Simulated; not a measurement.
Geometry optimisation: input, command and trajectory.

```yaml
crystal:
  lattice:
    - [4.433967486, 0.0, 0.0]
    - [0.0, 4.433967486, 0.0]
    - [0.0, 0.0, 4.433967486]
  atoms:
    - { symbol: Sc, position: [0.0, 0.0, 0.0] }
    - { symbol: Sc, position: [0.5, 0.5, 0.5] }
    - { symbol: Be, position: [0.0, 0.5, 0.25] }
    - { symbol: Be, position: [0.0, 0.5, 0.75] }
    - { symbol: Be, position: [0.25, 0.0, 0.5] }
    - { symbol: Be, position: [0.75, 0.0, 0.5] }
    - { symbol: Be, position: [0.5, 0.75, 0.0] }
    - { symbol: Be, position: [0.5, 0.25, 0.0] }
basis:
  ecutwfc: 500
kpoints:
  mp_grid: { grid: [4, 4, 4] }
hamiltonian:
  xc: r2scan
scf:
  occupations: { method: gaussian, width: 0.1 }
  lower_state_search: "off"
output:
  forces: true
  stress: true
  eigenvalues: true
relax:
  adjacent_minimum: "off"
  f_tol: 0.04
  max_steps: 70
  cell: { stress_tol: 0.4 }
```

```bash
dft run input.yaml --threads 1 --pin off --max-ram 2560MiB --backend cpu --events-out ev --progress --plain --runs-dir out
```

These are results of an electronic-structure code, DFT r2SCAN, scalar-relativistic, plane waves, PAW, not measurements.

Of 6 frames 5 are shown, positions in Å and forces in eV/Å; the SCF threshold varies from step to step. Steps run on the plane waves of an earlier cell, with a Pulay correction in the pressure. The basis is chosen afresh for the last frame, the zero of the energies, and at times for earlier ones too; energy and pressure step there, also at an unchanged geometry.

```xyz
8
Lattice="4.4340 0.0000 0.0000 0.0000 4.4340 0.0000 0.0000 0.0000 4.4340" Properties=species:S:1:pos:R:3:forces:R:3 pbc="T T T" step=1 free_energy_over_end_meV_per_atom=98.17 pressure_GPa=17.68
Sc    0.0000    0.0000    0.0000    0.0000    0.0000    0.0000
Sc    2.2170    2.2170    2.2170    0.0000    0.0000    0.0000
Be    0.0000    2.2170    1.1085    0.0000    0.0000    0.0000
Be    0.0000    2.2170    3.3255    0.0000    0.0000    0.0000
Be    1.1085    0.0000    2.2170    0.0000    0.0000    0.0000
Be    3.3255    0.0000    2.2170    0.0000    0.0000    0.0000
Be    2.2170    3.3255    0.0000    0.0000    0.0000    0.0000
Be    2.2170    1.1085    0.0000    0.0000    0.0000    0.0000
8
Lattice="4.6539 0.0000 0.0000 0.0000 4.6539 0.0000 0.0000 0.0000 4.6539" Properties=species:S:1:pos:R:3:forces:R:3 pbc="T T T" step=2 free_energy_over_end_meV_per_atom=2.66 pressure_GPa=2.02
Sc    0.0000    0.0000    0.0000    0.0000    0.0000    0.0000
Sc    2.3270    2.3270    2.3270    0.0000    0.0000    0.0000
Be    0.0000    2.3270    1.1635    0.0000    0.0000    0.0000
Be    0.0000    2.3270    3.4905    0.0000    0.0000    0.0000
Be    1.1635    0.0000    2.3270    0.0000    0.0000    0.0000
Be    3.4905    0.0000    2.3270    0.0000    0.0000    0.0000
Be    2.3270    3.4905    0.0000    0.0000    0.0000    0.0000
Be    2.3270    1.1635    0.0000    0.0000    0.0000    0.0000
8
Lattice="4.6857 0.0000 0.0000 0.0000 4.6857 0.0000 0.0000 0.0000 4.6857" Properties=species:S:1:pos:R:3:forces:R:3 pbc="T T T" step=3 free_energy_over_end_meV_per_atom=0.78 pressure_GPa=0.40
Sc    0.0000    0.0000    0.0000    0.0000    0.0000    0.0000
Sc    2.3428    2.3428    2.3428    0.0000    0.0000    0.0000
Be    0.0000    2.3428    1.1714    0.0000    0.0000    0.0000
Be    0.0000    2.3428    3.5143    0.0000    0.0000    0.0000
Be    1.1714    0.0000    2.3428    0.0000    0.0000    0.0000
Be    3.5143    0.0000    2.3428    0.0000    0.0000    0.0000
Be    2.3428    3.5143    0.0000    0.0000    0.0000    0.0000
Be    2.3428    1.1714    0.0000    0.0000    0.0000    0.0000
8
Lattice="4.6857 0.0000 0.0000 0.0000 4.6857 0.0000 0.0000 0.0000 4.6857" Properties=species:S:1:pos:R:3:forces:R:3 pbc="T T T" step=4 free_energy_over_end_meV_per_atom=0.10 pressure_GPa=0.42
Sc    0.0000    0.0000    0.0000    0.0000    0.0000    0.0000
Sc    2.3428    2.3428    2.3428    0.0000    0.0000    0.0000
Be    0.0000    2.3428    1.1714    0.0000    0.0000    0.0000
Be    0.0000    2.3428    3.5143    0.0000    0.0000    0.0000
Be    1.1714    0.0000    2.3428    0.0000    0.0000    0.0000
Be    3.5143    0.0000    2.3428    0.0000    0.0000    0.0000
Be    2.3428    3.5143    0.0000    0.0000    0.0000    0.0000
Be    2.3428    1.1714    0.0000    0.0000    0.0000    0.0000
8
Lattice="4.6941 0.0000 0.0000 0.0000 4.6941 0.0000 0.0000 0.0000 4.6941" Properties=species:S:1:pos:R:3:forces:R:3 pbc="T T T" step=6 free_energy_over_end_meV_per_atom=0.00 pressure_GPa=0.01
Sc    0.0000    0.0000    0.0000    0.0000    0.0000    0.0000
Sc    2.3470    2.3470    2.3470    0.0000    0.0000    0.0000
Be    0.0000    2.3470    1.1735    0.0000    0.0000    0.0000
Be    0.0000    2.3470    3.5205    0.0000    0.0000    0.0000
Be    1.1735    0.0000    2.3470    0.0000    0.0000    0.0000
Be    3.5205    0.0000    2.3470    0.0000    0.0000    0.0000
Be    2.3470    3.5205    0.0000    0.0000    0.0000    0.0000
Be    2.3470    1.1735    0.0000    0.0000    0.0000    0.0000
```

The start puts this composition into another compound's structure type, which needn't suit it. At the end the space group is Pm-3n (tolerance 0.05 Å).

The run took 31 s on 1 thread of Arm Neoverse V1 (shared host), peak memory 0.56 GiB.

The k mesh is coarse.